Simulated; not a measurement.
Theory: DFT PBE, scalar-relativistic, plane waves, PAW. Settings: cutoff 420 eV, Γ-centred meshes spaced at most about 0.3 Å⁻¹, and about 0.25 Å⁻¹ or finer for metals (2π included), Gaussian smearing. No spin polarisation in the final relaxations.

All energies are static (0 K, no zero-point motion).

Two forms of LaPt2 were relaxed alike.

A.

```yaml
crystal:
  lattice:
    - [3.86133, 0.00000, 0.00000]
    - [0.00000, 3.86133, 0.00000]
    - [0.00000, 0.00000, 5.27888]
  atoms:
    - { symbol: La, position: [0.00000, 0.00000, 0.00000] }
    - { symbol: Pt, position: [0.50000, 0.50000, 0.25736] }
    - { symbol: Pt, position: [0.50000, 0.50000, 0.74264] }
```

B.

```yaml
crystal:
  lattice:
    - [4.50720, 0.00000, 0.00000]
    - [-2.25360, 3.90335, 0.00000]
    - [0.00000, 0.00000, 3.97291]
  atoms:
    - { symbol: La, position: [0.00000, 0.00000, 0.00000] }
    - { symbol: Pt, position: [0.33333, 0.66667, 0.50000] }
    - { symbol: Pt, position: [0.66667, 0.33333, 0.50000] }
```

Question: Which form is favoured at zero pressure, and by what margin per atom?

Answer: B is lower, by 274 meV/atom. A has space group P4/mmm (No. 123), 26.2 Å³/atom and no gap on its mesh; B has the AlB2 type, space group P6/mmm (No. 191), 23.3 Å³/atom and no gap. Counting all near atoms (those within 1.25 times the shortest distance at each site; a plus sign parts nearer from farther groups), A has La 8, Pt 2+4 and B has La 12+2, Pt 3. The denser one is the lower, and pressure would at first widen the difference. Both come from invented guesses. The part of the Crystallography Open Database at hand lists LaPt2 in space group No. 227, which no cell shown has.

Spin–orbit coupling, which can matter for Pt, is left out. A magnetic state wasn't ruled out in cells without spin, among them P6/mmm. Cells relaxed within their symmetry can be saddle points.

Run times: of two of the runs behind this (PBE cell relaxation; inputs of 3 atoms), the shorter took 74 s of wall time and the longer 1.9 min, on one thread of Intel Xeon at 2.7 GHz. Launch command: `dft run input.yaml --threads 1 --pin off --max-ram 2560MiB --backend cpu --events-out ev --progress --plain --runs-dir out`. The hosts were shared with other jobs. The program was a development build.
